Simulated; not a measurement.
## Calculated 57Fe Mössbauer parameters for MgO with Fe replacing Mg

Cell: a supercell of MgO (rock salt type, Fm-3m) built from a refined structure from the COD, with the ions relaxed around the defect (PBE).

Space group Fm-3m (No. 225); a = 12.6510 Å.

```
site  Wyckoff  site symmetry       x       y       z
  Fe       4a           m-3m  0.0000  0.0000  0.0000
 Mg2      48h           m.m2  0.1679  0.1679  0.0000
 Mg5      32f            .3m  0.3332  0.1668  0.1668
Mg15      24e           4m.m  0.5000  0.5000  0.3347
 O28      32f            .3m  0.1662  0.1662  0.1662
 O30      24e           4m.m  0.5000  0.5000  0.1636
 O32      48i           m.m2  0.5000  0.3335  0.3335
 O41       4b           m-3m  0.5000  0.5000  0.5000
```

One atom of each set is listed; the run and its k-mesh use a cell of 54 atoms with edges of 8.95, 8.95, 8.95 Å.

All values are calculated (DFT, PBE+U (U = 4.0 eV on Fe d), plane waves and PAW, scalar-relativistic, collinear spin, 420 eV cutoff, Γ-centred 3×3×3 k-points, Fermi–Dirac smearing 0.01 eV, cell charge +1), not measured. Start moments as typed (μB): 5 on each Fe, none on the rest. The program fits them to the shells of the files, so those used differ somewhat.

Isomer shifts (against α-Fe) follow from the electron density at the nucleus, δ = α(ρ − ρ₀), with α = -0.366 mm s⁻¹ a₀³ and ρ₀ = 14904.00 a₀⁻³ from a line fitted to 10 measured compounds at this level of theory (rms miss 0.11 mm/s). ΔE_Q = ½eQV_zz(1 + η²/3)^½ with Q = 0.160 b for the 14.4 keV state. B_c is the Fermi-contact field along the atom's own moment; orbital and dipolar fields are not included.

(1) Give the isomer shift and quadrupole splitting and contact field of each Fe site.

Results:

(1) 

```csv
site,atoms,first shell,ρ − ρ₀ (a₀⁻³),δ (mm/s),ΔE_Q (mm/s),η,|m| (μB),B_c (T)
Fe,1,6 O at 2.07 Å,-1.03,0.38,0.00,–,3.95,-31.5
```



The defect repeats with the cell of 54 atoms, so it feels its images: sites between two images don't show the values beside a lone defect, and zeros or small values of η there can come from the images' arrangement. A uniform background compensates the cell's charge. The cell keeps the host's lattice, where the PBE+U pressure is 6 GPa (in a charged cell this depends on the convention for the mean potential). Semilocal functionals underestimate the core's spin polarisation, so contact fields of ionic iron come out too small in magnitude.

Run time: the run behind this (54 atoms in its input) took 3.8 min on 4 threads of Arm Neoverse V1, with a peak memory of 3.9 GiB. Command: `dft run input.yaml --threads 4 --pin off --max-ram 10240MiB --backend cpu --events-out ev --progress --plain --runs-dir out`. The machine was shared, so the time is rough. The program was a development build.
